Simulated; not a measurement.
Method: DFT PBE, scalar-relativistic, plane waves, PAW. Settings: cutoff 420 eV, Γ-centred meshes spaced at most about 0.3 Å⁻¹, and about 0.25 Å⁻¹ or finer for metals (2π included), Gaussian smearing. No spin polarisation.

Each guess is relaxed in cell and atoms at zero pressure, on a coarse mesh first where it starts far from rest and then on a converged one. The steps can't lower the symmetry of the start, but it can rise. Energies are static (0 K, no zero-point motion).

Two unrelaxed guesses for BiSb₃O:

A.

```cif
data_structure
_symmetry_space_group_name_H-M 'Pm-3m'
_symmetry_Int_Tables_number 221
_cell_length_a 4.7285
_cell_length_b 4.7285
_cell_length_c 4.7285
_cell_angle_alpha 90.000
_cell_angle_beta 90.000
_cell_angle_gamma 90.000
_cell_volume 105.72
loop_
_atom_site_label
_atom_site_type_symbol
_atom_site_symmetry_multiplicity
_atom_site_Wyckoff_symbol
_atom_site_fract_x
_atom_site_fract_y
_atom_site_fract_z
_atom_site_occupancy
Sb1 Sb 3 c 0.50000 0.50000 0.00000 1
Bi1 Bi 1 a 0.00000 0.00000 0.00000 1
O1 O 1 b 0.50000 0.50000 0.50000 1
```

B.

```cif
data_structure
_symmetry_space_group_name_H-M 'P6/mmm'
_symmetry_Int_Tables_number 191
_cell_length_a 5.9991
_cell_length_b 5.9991
_cell_length_c 6.6339
_cell_angle_alpha 90.000
_cell_angle_beta 90.000
_cell_angle_gamma 120.000
_cell_volume 206.76
loop_
_atom_site_label
_atom_site_type_symbol
_atom_site_symmetry_multiplicity
_atom_site_Wyckoff_symbol
_atom_site_fract_x
_atom_site_fract_y
_atom_site_fract_z
_atom_site_occupancy
Sb1 Sb 3 g 0.50000 0.00000 0.50000 1
Bi1 Bi 1 b 0.00000 0.00000 0.50000 1
O1 O 1 a 0.00000 0.00000 0.00000 1
```

Question: Where do they end, and which end is lower?

Answer: A ends lower, by 277 meV/atom. A: Pm-3m at 21.1 Å³/atom → Pm-3m (antiperovskite type) at 23.8 Å³/atom; B: P6/mmm at 41.4 Å³/atom → P6/mmm at 30.8 Å³/atom. Counting Bi or Sb atoms around O (for each partner element, those within 1.25 times its shortest distance or 1.15 times the sum of covalent radii, where it is the nearest in units of that sum or under 1.3; the shortest distance is added where it exceeds 1.18 times the sum of covalent radii), the end of A has O 6 from 2.5 Å and the end of B has O 2. End of A. Conventional cell: a = 4.921 Å. Sb is surrounded by 2 O at 2.46 Å, 4 Bi at 3.48 Å and 8 Sb at 3.48 Å; Bi has 12 Sb at 3.48 Å; O is surrounded by 6 Sb at 2.46 Å. End of B. Conventional cell: a = 6.496 Å, c = 4.218 Å. Around Sb lie 4 Sb at 3.25 Å, 2 Bi at 3.25 Å, 4 O at 3.87 Å and 2 Sb at 4.22 Å; Bi is surrounded by 2 O at 2.11 Å and 6 Sb at 3.25 Å; around O lie 2 Bi at 2.11 Å and 12 Sb at 3.87 Å.

Ends held by symmetry can be saddle points. Neither end is the lowest form computed: that has space group I-4m2 (No. 119) and lies 112 meV/atom below the better end. Spin–orbit coupling, which can matter for Bi and Sb, is left out. Some structure types and database cells were kept out of the candidates from the start, so a known form may be missing.
